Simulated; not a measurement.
**What a trial cell of GaRe2P3 relaxes into**

Level of theory: DFT PBE, scalar-relativistic, plane waves, PAW. Cutoff 420 eV, Γ-centred k mesh, Gaussian smearing, no spin polarisation in the final step.

The start puts GaRe2P3 on the MAX phase (312) structure type (P6_3/mmc, No. 194), with Ga in place of Si, Re in place of C, P in place of Ti, at a guessed volume.

```xyz
12
Lattice="3.3799 0.0000 0.0000 -1.6899 2.9271 0.0000 0.0000 0.0000 19.4866" Properties=species:S:1:pos:R:3 pbc="T T T"
Ga    0.0000    0.0000    4.8716
Ga    0.0000    0.0000   14.6149
Re    0.0000    1.9514   18.0835
Re    1.6899    0.9757    8.3403
Re    1.6899    0.9757    1.4030
Re    0.0000    1.9514   11.1463
P     0.0000    0.0000    9.7433
P     0.0000    0.0000    0.0000
P     0.0000    1.9514    7.1126
P     1.6899    0.9757   16.8559
P     1.6899    0.9757   12.3740
P     0.0000    1.9514    2.6307
```

Cell and atoms relax at zero pressure; the relaxation can't lower the symmetry of the start. After a coarse first stage the cell is made exact in the group found at 0.06 Å.

Formation energies are uncorrected and refer to the elements' standard structures at the same level.

(1) Which crystal results?

(2) What are its volume, energy, density and gap?

Answers

(1) It keeps P6_3/mmc (No. 194). The result has the site pattern of a MAX phase (312) structure. Conventional cell: a = 3.034 Å, c = 22.490 Å. Ga has 6 P at 2.75 Å and 6 Ga at 3.03 Å; around Re lie 3 P at 2.38 Å, 3 P at 2.58 Å and 6 Re at 3.03 Å; P on Wyckoff site a (2 atoms of the primitive cell) is coordinated by 6 Re at 2.58 Å and 6 P at 3.03 Å; P on Wyckoff site f (4 atoms of the primitive cell) is coordinated by 3 Re at 2.38 Å, 3 Ga at 2.75 Å and 6 P at 3.03 Å.

```cif
data_structure
_symmetry_space_group_name_H-M 'P6_3/mmc'
_symmetry_Int_Tables_number 194
_cell_length_a 3.0338
_cell_length_b 3.0338
_cell_length_c 22.4903
_cell_angle_alpha 90.000
_cell_angle_beta 90.000
_cell_angle_gamma 120.000
_cell_volume 179.26
loop_
_atom_site_label
_atom_site_type_symbol
_atom_site_symmetry_multiplicity
_atom_site_Wyckoff_symbol
_atom_site_fract_x
_atom_site_fract_y
_atom_site_fract_z
_atom_site_occupancy
Ga1 Ga 2 b 0.00000 0.00000 0.25000 1
Re1 Re 4 f 0.33333 0.66667 0.91593 1
P1 P 2 a 0.00000 0.00000 0.50000 1
P2 P 4 f 0.33333 0.66667 0.34434 1
```

(2) The volume per atom is 14.94 Å³, the density is 9.91 g/cm³ and the energy over the elements is -0.04 eV/atom. The gap on the 12×12×2 mesh is 0 eV (a metal).

The final run used a 12×12×2 mesh on its 12-atom cell and 0.10 eV smearing. The k mesh leaves about 4 meV/atom of noise in metals. Spin–orbit coupling is left out. Symmetry constrained the relaxation, so the result can be a saddle point. The steps took about 5 core-minutes in all.